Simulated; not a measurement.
# DyS: the cost of one run

Method: DFT PBE+U (U_eff = 6 eV on Dy 4f), scalar-relativistic, plane waves, PAW.

1 further run of the same task is left out (it didn't finish). Runs told in other sessions of the task aren't counted.

## (1) The system as given

Symmetry: Fm-3m, No. 225, cubic system. The conventional cell has a = 5.524 Å, b = 5.524 Å, c = 5.524 Å, α = 90.00°, β = 90.00°, γ = 90.00°. Dy (site symmetry m-3m) is surrounded by 6 S at 2.76 Å. S (site symmetry m-3m) is surrounded by 6 Dy at 2.76 Å.

As a file:

```
CELL_PARAMETERS angstrom
0.00000 2.76200 2.76200
2.76200 0.00000 2.76200
2.76200 2.76200 0.00000
ATOMIC_POSITIONS crystal
Dy 0.50000 0.50000 0.50000
S 0.00000 0.00000 0.00000
```

The moments start at Dy 5.00 μB.

## (2) A coarse mesh, to find the state of the open shells

The input, input.yaml:

```yaml
crystal:
  lattice:
    - [0.0, 2.762, 2.762]
    - [2.762, 0.0, 2.762]
    - [2.762, 2.762, 0.0]
  atoms:
    - { symbol: Dy, position: [0.5, 0.5, 0.5], spin: 5.0 }
    - { symbol: S, position: [0.0, 0.0, 0.0] }
basis:
  ecutwfc: 420
  ecutrho_ratio: 4
kpoints:
  mp_grid: { grid: [4, 4, 4] }
hamiltonian:
  xc: pbe
  hubbard: { sites: [{ species: Dy, l: f, u_eff: 6.0 }] }
scf:
  occupations: { method: gaussian, width: 0.05 }
output:
  forces: true
  stress: true
  eigenvalues: true
  populations: true
  hubbard: { sites: [{ species: Dy, l: f }] }
magnetization:
  spin_polarized: true
```

Command:

```
dft run input.yaml --threads 2 --pin off --max-ram 2662MiB --backend cpu --events-out ev --progress --plain --runs-dir out
```

Q: Estimate wall time and peak memory on 2 threads of Arm Neoverse V2, shared host.

About 40 s, with a peak of 0.4 GiB.
